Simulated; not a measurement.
# Charge transition levels of As started on a Ga site in zincblende GaAs

Supercell of 128 atoms (a = 16.009 Å, b = 16.009 Å, c = 16.009 Å, α = 60.00°, β = 60.00°, γ = 60.00°), the single k point (¼, ¼, ¼) without its symmetry partners, the program with PAW and plane waves, without spin–orbit coupling. Each charge state was relaxed with PBEsol; where several starts ran, each row takes the lowest. The valence top and gap of the host come from its small cell on a dense mesh, with the band extrema sought between the mesh points, lined up by the mean potential. Energies hold the monopole and alignment terms (assumed dielectric constant 12.9) and put the Fermi level at the host's valence top.

Measured values that the calculation tries to reproduce:

- GaAs: 0.82 eV; EL2 (As_Ga antisite related) electron trap, DLTS thermal activation energy; Thermal activation energy of trap emission, not a directly measured equilibrium level; doped device layer; EL2 assignment made by comparison with literature (Gallium arsenide solar cells grown at rates exceeding 300 µm h−1 by hydride vapor phase epitaxy, 2019)

PBEsol (host gap 0.42 eV):

```tsv
charge	energy less that of q = +2 (eV)	moment (μB)	nearest atoms to the placed atom or the middle of the vacant sites (Å)
+2	0.000	0.0	As 2.49, As 2.49, As 2.49, As 2.49
+1	-0.190	1.0	As 2.52, As 2.54, As 2.54, As 2.54
0	-0.049	0 (no spin)	As 2.54, As 2.58, As 2.58, As 2.58
−1*	0.991	0.0	As 2.55, As 2.58, As 2.58, As 2.58
```

(1) Where do the PBEsol transition levels lie? A level (q/q′) is [E(q′) − E(q)]/(q − q′).

* the charge sits partly or wholly in a band of the host, so this cell can't place a level with this state, and a match or miss with it says little.

A level within a few tenths of an eV of an edge may be shallow, or near the edge only because that functional's gap is too small. A cell of this size at one k point can't place a shallow carrier.

By PBEsol the host's top filled band at this k point lies 0.05 eV below the valence top and its lowest empty band 0.53 eV above the conduction edge. A charge in those bands shifts the levels by as much, and the point-charge term doesn't apply to it.

A level outside the gap means that one of its two charge states isn't stable for a Fermi level in the gap, in this cell.

Results:

(1) Among the charges computed, from the valence top: (+2/+1) at -0.19 eV, below the gap; (+1/0) at 0.14 eV; (0/−1) at 1.04 eV (with a starred state), above the gap.

Against the measurements:

```
level of theory   level                                  counted  calculated (eV)  measured (eV)  miss (eV)  wall time of one state, shared host
         PBEsol  (+1/0)  below this functional's conduction edge             0.28           0.82      -0.54    16 s on NVIDIA GB200 (relaxation)
```

Temperature, zero-point motion and, unless named, spin–orbit coupling are missing from the calculation, and the cell is finite; a miss isn't the functional's alone. A depth counted from an edge carries the error of the functional's gap, so a match can rest on a cancellation.

The listed As–As distances grow from 2.49 Å in the +2 state to 2.54–2.58 Å in the neutral one. This fits the textbook picture of the antisite as a double donor: the extra valence electrons of As on a Ga site fill a symmetric (a1) level that is antibonding between the antisite and its neighbours. The moment of the +1 state agrees with single occupation of that level.

Since a1 is not degenerate, no Jahn–Teller distortion is expected, and the one short and three longer distances probably reflect the single k point, which singles out one threefold axis.

Experiment places both donor levels inside the gap, whereas here (+2/+1) falls below it. The underestimated PBEsol gap is a likely cause, though both donor levels lie too near the valence top for a firm assignment. The measured depth of 0.82 eV exceeds the whole calculated gap, so no level within that gap could have matched it. The metastable configuration of EL2, with the As atom displaced towards an interstitial position, remains untested.
